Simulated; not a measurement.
All numbers below come from DFT PBE, scalar-relativistic, plane waves, PAW. All cells share a 420 eV cutoff and Γ-centred k meshes spaced at most about 0.3 Å⁻¹ (about 0.25 or finer for metals, 2π included). No spin polarisation in the final relaxations.

All energies are static (0 K, no zero-point motion).

Two forms of Si5F were relaxed alike.

1.

```
CELL_PARAMETERS angstrom
2.67599 0.00000 0.00000
-1.33799 2.31747 0.00000
0.00000 0.00000 13.22002
ATOMIC_POSITIONS crystal
Si 0.66667 0.33333 0.85273
Si 0.33333 0.66667 0.67445
Si 0.66667 0.33333 0.50000
Si 0.33333 0.66667 0.32555
Si 0.66667 0.33333 0.14727
F 0.33333 0.66667 0.00000
```

2.

```
CELL_PARAMETERS angstrom
4.85422 0.00000 0.00000
-2.42711 4.20388 0.00000
0.00000 0.00000 4.53399
ATOMIC_POSITIONS crystal
Si 0.00000 0.50000 0.50000
Si 0.33333 0.66667 0.00000
Si 0.66667 0.33333 0.00000
Si 0.50000 0.00000 0.50000
Si 0.50000 0.50000 0.50000
F 0.00000 0.00000 0.00000
```

Problem. Which would you expect to be lower, and how large is the difference?

Solution. Cell 1 is lower, by 11 meV/atom. Cell 1 has space group P-6m2 (No. 187), 13.7 Å³/atom and no gap on its mesh; cell 2 has space group P6/mmm (No. 191), 15.4 Å³/atom and no gap. Counting Si atoms around F (those within 1.25 times the shortest such distance or 1.15 times the sum of covalent radii; a plus sign parts nearer from farther groups; the shortest distance is added where it is long for a bond), cell 1 has F 6 from 2.5 Å and cell 2 has F 6+12 from 2.8 Å. Cell 2 holds Si–Si nets (shortest 2.43 Å); in cell 1 the shortest Si–Si distance is 2.68 Å, near bonding range too. The denser one is the lower, and pressure would at first widen the difference. Even the lower one lies +0.11 eV/atom against the reference forms of the elements (uncorrected), a margin that errors in the energy of the gaseous reference can exceed. Both come from invented guesses. A third cell relaxed alike, in Cmm2, lies 286 meV/atom below the lower of the two.

The k mesh leaves some 4 meV/atom of noise in the energy of each metallic cell. A magnetic state wasn't ruled out in cells without spin, among them P-6m2. Cells relaxed within their symmetry can be saddle points.

Timing: 3 of the runs behind this (PBE cell relaxation; inputs of 6 atoms) needed 46 s to 3.2 min of wall time each, on one thread of Intel Xeon Platinum 8488C (Sapphire Rapids). Launch command: `dft run input.yaml --threads 1 --pin off --max-ram 2560MiB --backend cpu --events-out ev --progress --plain --runs-dir out`. The hosts were shared with other jobs. The program was a development build.
